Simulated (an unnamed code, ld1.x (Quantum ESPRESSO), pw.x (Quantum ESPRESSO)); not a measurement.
**What a changed setting does to a pw.x run (diamond W)**

Potential: norm-conserving RRKJ (Kleinman–Bylander form), ld1.x (Quantum ESPRESSO) 7.5, PBE; core [Xe] 4f14, reference 5d4 6s2 6p0; waves: 6p (bound, empty): rc 2.85 bohr; 5d (bound): rc 2.70 bohr; 5f channel at 0.28 Ry: rc 2.85 bohr; 6s (bound): rc 2.75 bohr; local part: the s channel; core correction: none.

The reference run (k-mesh 8³, cutoffs 35/140 Ry, Fermi–Dirac 0.01 Ry, mixing_beta 0.4, conv_thr 1e-9, no spin) gives -0.71 GPa at 24.840 Å³/atom, where all-electron LAPW gives -0.08 GPa. This run, with its own iteration cap, changes smearing to fermi, a wrong or extreme entry chosen on purpose.

```
&control
  calculation='scf', prefix='x', pseudo_dir='./', outdir='./tmp', tstress=.true., disk_io='none'
/
&system
  ibrav=0, nat=2, ntyp=1, ecutwfc=35, ecutrho=140, nbnd=14,
  occupations='smearing', smearing='fermi', degauss=0.01
/
&electrons
  conv_thr=1e-09, mixing_beta=0.4, electron_maxstep=70
/
ATOMIC_SPECIES
W 1.0 W.UPF
CELL_PARAMETERS angstrom
  0.00000000 2.91776648 2.91776648
  2.91776648 0.00000000 2.91776648
  2.91776648 2.91776648 0.00000000
ATOMIC_POSITIONS crystal
W 0.0000 0.0000 0.0000
W 0.2500 0.2500 0.2500
K_POINTS automatic
8 8 8 0 0 0
```

```bash
pw.x < W.scf.in > W.scf.out
```

How does the run end?

It stops with "set_occupations: smearing fermi unknown".

```
Error in routine  set_occupations (1):
      smearing fermi unknown
```

Cost: one of the runs behind this needed 1.9 s of wall time on one thread of Arm Neoverse V1. The host was shared, so the time is rough.
